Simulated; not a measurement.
Input and command of a calculation (plane waves; scalar-relativistic PAW potentials unless the input names others):

```yaml
crystal:
  lattice:
    - [-2.118887826, 2.1173931974, 2.8150545812]
    - [2.118887826, -2.1173931974, 2.8150545812]
    - [2.118887826, 2.1173931974, -2.8150545812]
  atoms:
    - { symbol: Tl, position: [0.5, 0.0, 0.5] }
    - { symbol: S, position: [0.0, 0.5, 0.5] }
basis:
  ecutwfc: 420
kpoints:
  mp_grid: { grid: [18, 18, 18] }
hamiltonian:
  Xc: pbe
scf:
  occupations: { method: gaussian, width: 0.1 }
  max_iter: 50
output:
  forces: true
  eigenvalues: true
  stress: true
```

```bash
dft run input.yaml --threads 1 --pin off --max-ram 2560MiB --backend cpu --events-out ev --progress --plain --runs-dir out
```

What will the program do with this input?

The program refuses it, because of a misspelt key (the key hamiltonian.xc typed as Xc). With the key spelt rightly it is accepted.

Abridged log:
```
Error: YAML parse error: error: line 14 column 3: unknown field `Xc`, expected one of xc, dispersion, noncollinear_xc, pseudopotentials, hubbard, deformation_potential_offset, integrals
  --> <input>:14:3
   |
12 |   mp_grid: { grid: [18, 18, 18] }
13 | hamiltonian:
14 |   Xc: pbe
   |   ^ unknown field `Xc`, expected one of xc, dispersion, noncollinear_xc, pseudopotentials, hubbard, deformation_potential_offset, integrals
15 | scf:
16 |   occupations: { method: gaussian, width: 0.1 }
   |
```